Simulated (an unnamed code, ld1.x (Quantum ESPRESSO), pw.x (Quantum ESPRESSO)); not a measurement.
**Al: does the RRKJ potential hold in the solid?**

```json
{"Element": "aluminium", "Generator": "ld1.x (Quantum ESPRESSO) 7.5", "Type": "norm-conserving RRKJ (Kleinman–Bylander form)", "Functional": "PBE", "Relativity": "scalar-relativistic", "Frozen core": "[Ne]", "Valence charge": "3", "Reference configuration": "3s2 3p1", "Partial waves": "3s (bound): rc 2.30 bohr; 3d channel at 0.25 Ry: rc 2.40 bohr; 3p (bound): rc 2.15 bohr", "Local potential": "the p channel", "Core correction": "none", "rho0": "0.02"}
```

Crystal test: bcc Al in pw.x 7.5, no spin, 14³ k-points, Fermi–Dirac smearing 0.01 Ry, cutoffs 40/160 Ry. The reference is all-electron LAPW (unnamed code) with the same functional, mesh and smearing; V0 and B0 come from Birch–Murnaghan fits to the pressures at five volumes. Errors are pseudo minus all-electron; Δ is the rms difference of the E(V) curves that follow from these fits, minima aligned, over ±6 % about the mean V0. Mesh and smearing are coarse, so the numbers serve the comparison and aren't converged zero-temperature values; the lattice is a test structure that the element need not adopt.

All-electron: a0 = 3.237 Å (V0 = 16.96 Å³/atom), B0 = 68.4 GPa.

Q: How far does the potential miss the all-electron equation of state?

A: mean pressure error (GPa): +0.76; a0 (Å): 3.249; a0 error (%): +0.37; B0 error (%): -2.2; Δ (meV/atom): 2.8.

```
V (Å³/atom)  P all-electron (GPa)  P pseudo (GPa)
     16.098                  4.02            4.87
     16.521                  1.91            2.72
     16.945                  0.07            0.83
     17.369                 -1.53           -0.82
     17.792                 -2.94           -2.27
```

Q: At the middle volume, how do free energy and pressure move when the wave cutoff is lowered (ecutrho kept at four times it)?

A:

```json
{"cutoff (Ry)": "18", "shift of F (meV/atom)": "+122.0", "shift of P (GPa)": "-2.41"}
{"cutoff (Ry)": "24", "shift of F (meV/atom)": "+34.8", "shift of P (GPa)": "-1.52"}
{"cutoff (Ry)": "32", "shift of F (meV/atom)": "+1.6", "shift of P (GPa)": "-0.18"}
```

Input at the middle volume:

```
&control
  calculation='scf', prefix='x', pseudo_dir='./', outdir='./tmp', tstress=.true., disk_io='none'
/
&system
  ibrav=0, nat=1, ntyp=1, ecutwfc=40, ecutrho=160, nbnd=8,
  occupations='smearing', smearing='fd', degauss=0.01
/
&electrons
  conv_thr=1e-09, mixing_beta=0.4, electron_maxstep=70
/
ATOMIC_SPECIES
Al 1.0 Al.UPF
CELL_PARAMETERS angstrom
  -1.61805716 1.61805716 1.61805716
  1.61805716 -1.61805716 1.61805716
  1.61805716 1.61805716 -1.61805716
ATOMIC_POSITIONS crystal
Al 0.0000 0.0000 0.0000
K_POINTS automatic
14 14 14 0 0 0
```

```bash
pw.x < Al.scf.in > Al.scf.out
```

Lines of the output:

```
Message from routine setup:
     using ibrav=0 with symmetry is DISCOURAGED, use correct ibrav instead
     lattice parameter (alat)  =       5.2961  a.u.
     unit-cell volume          =     114.3505 (a.u.)^3
     number of electrons       =         3.00
     number of Kohn-Sham states=            8
     kinetic-energy cutoff     =      40.0000  Ry
     charge density cutoff     =     160.0000  Ry
     scf convergence threshold =      1.0E-09
     Exchange-correlation= PBE
     number of k points=   104  Fermi-Dirac smearing, width (Ry)=  0.0100
     iteration #  1     ecut=    40.00 Ry     beta= 0.40
     total energy              =      -4.14311246 Ry
     estimated scf accuracy    <       0.00531052 Ry
     iteration #  2     ecut=    40.00 Ry     beta= 0.40
     total energy              =      -4.14292038 Ry
     estimated scf accuracy    <       0.00177976 Ry
     iteration #  3     ecut=    40.00 Ry     beta= 0.40
     total energy              =      -4.14294581 Ry
     estimated scf accuracy    <       0.00000142 Ry
     iteration #  4     ecut=    40.00 Ry     beta= 0.40
     total energy              =      -4.14294615 Ry
     estimated scf accuracy    <       0.00000062 Ry
     iteration #  5     ecut=    40.00 Ry     beta= 0.40
     the Fermi energy is     7.6762 ev
!    total energy              =      -4.14294616 Ry
     estimated scf accuracy    <          4.1E-10 Ry
     smearing contrib. (-TS)   =      -0.00173666 Ry
     The total energy is F=E-TS. E is the sum of the following terms:
     one-electron contribution =       2.79827997 Ry
     hartree contribution      =       0.00389822 Ry
     xc contribution           =      -1.58752163 Ry
     ewald contribution        =      -5.35586606 Ry
     convergence has been achieved in   5 iterations
          total   stress  (Ry/bohr**3)                   (kbar)     P=        8.33
     Message from routine punch:
     Nothing written, as per user request (disk_io='none')
```

The 8 pw.x runs together took about 42 s on one core of a shared server CPU.
